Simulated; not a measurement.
**Li (bcc type): a single-point run**

Aim: a sound single-point run of Li (bcc type).

Program: an electronic-structure code. Level of theory: DFT, LDA, all-electron LAPW, scalar-relativistic. These are calculated values, not measurements.

1 further run of the same task is left out (it didn't finish). Runs told in other sessions of the task aren't counted.

### Step 1. Starting point

Symmetry: Im-3m, No. 229, cubic system. Conventional cell: a = 3.271 Å, b = 3.271 Å, c = 3.271 Å, α = 90.00°, β = 90.00°, γ = 90.00°. Around Li (site symmetry m-3m) lie 8 Li at 2.83 Å.

Coordinates:

```
Li
1.0
    -1.63554    1.63554    1.63554
     1.63554   -1.63554    1.63554
     1.63554    1.63554   -1.63554
Li
1
Cartesian
  0.0000 0.0000 0.0000
```

### Step 2. Running it

Contents of input.yaml:

```yaml
crystal:
  lattice:
    - [-1.6355406318, 1.6355406318, 1.6355406318]
    - [1.6355406318, -1.6355406318, 1.6355406318]
    - [1.6355406318, 1.6355406318, -1.6355406318]
  atoms:
    - { symbol: Li, position: [0.0, 0.0, 0.0] }
kpoints:
  mp_grid: { grid: [1, 1, 1] }
scf:
  occupations: { method: fermi_dirac, width: 0.08 }
  max_iter: 80
hamiltonian:
  xc: lda
  pseudopotentials: { kind: all_electron, lapw: { basis_error: 0.001 } }
output:
  forces: true
  stress: true
  eigenvalues: true
  populations: true
```

Started as:

```sh
$ dft run input.yaml --threads 1 --pin off --max-ram 2048MiB --backend cpu --events-out ev --progress --plain --runs-dir out
```

**Question.** How will this run end, and is anything wrong with its input?

The program finished normally. That alone doesn't make the input a sound one.

The suspect setting: kpoints.mp_grid.grid is [1, 1, 1]. The zone is sampled at a single point, which suits only large cells or molecules.

The test: set kpoints.mp_grid.grid to [16, 16, 16].

Of two timed runs behind this, the shorter took 0.21 s of wall time and the longer 1.7 s, on one thread of Intel Xeon 6975P-C (Granite Rapids). The hosts were shared, and the program was a development build.
